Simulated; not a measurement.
The cell is B4SbAs3, ordered on the zincblende lattice (Cm) with 8 atoms a cell; cell and atoms were relaxed with r2SCAN. It is monoclinic, Cm (No. 8); a = 11.494 Å, b = 3.466 Å, c = 6.014 Å, β = 100.0° in the conventional setting, 14.75 Å³ an atom. As has 4 B at 2.07–2.13 Å; As has 4 B at 2.06–2.12 Å; As has 4 B at 2.04–2.10 Å; Sb has 4 B at 2.20–2.25 Å; B has 3 As at 2.11 Å and 1 Sb at 2.25 Å; B has 4 As at 2.10–2.13 Å; B has 3 As at 2.07–2.09 Å and 1 Sb at 2.23 Å; B has 2 As at 2.04–2.06 Å and 2 Sb at 2.20 Å.

The questions ask for values computed with a PAW code on this geometry. Values at 0 K without nuclear motion; no magnetic order is allowed, and the phase may be a hypothetical one.

Question: Is there a gap with PBE, and of what kind?

Answer: PBE gives an indirect gap of 0.89 eV, from Γ to k = (3/8, 3/8, -1/4); the least direct gap is 1.31 eV at k = (3/8, 3/8, -1/4).

Question: How does the gap change from PBE to PBE+SOC (8×8×4)?

Answer: PBE+SOC gives an indirect gap of 0.85 eV, from Γ to k = (3/8, 3/8, -1/4); the least direct gap is 1.30 eV at k = (3/8, 3/8, -1/4). The gap differs by -0.04 eV from PBE's.

Question: How does the gap change from PBE to r2SCAN (8×8×4)?

Answer: r2SCAN gives an indirect gap of 1.04 eV, from Γ to k = (3/8, 3/8, -1/4); the least direct gap is 1.49 eV at k = (3/8, 3/8, -1/4). The gap differs by +0.15 eV from PBE's.

Question: What do these levels agree on?

Answer: For gaps to 0.1 eV, spin-orbit coupling (up to 0.04 eV here) can be left out. Among these functionals the gap stays indirect.

Only the levels marked +SOC include spin-orbit coupling.

Where an edge lies off the special points, it is a point of the mesh or the k point where a search put PBE's edge or least direct gap, reused for the other functionals, whose own edges may lie a little apart.

Coordinates of k points refer to the reciprocal vectors of the primitive cell of the runs.

Run times: 5 timed runs behind this (inputs of 8 atoms) took 49 s to 4.9 min of wall time each (median 2.6 min), on 4 threads of Intel Xeon at 2.5 GHz (Skylake/Cascade Lake). Among them: PBE band structure, 49 s; r2SCAN single point, 79 s; PBE relaxation, 3.7 min; r2SCAN relaxation, 4.9 min. Launch command: `dft run input.yaml --threads 4 --pin off --max-ram 6451MiB --backend cpu --events-out ev --progress --plain --runs-dir out`. The times give a sense of scale, and aren't a controlled comparison. The hosts were shared, so the times are rough. The program was a development build.
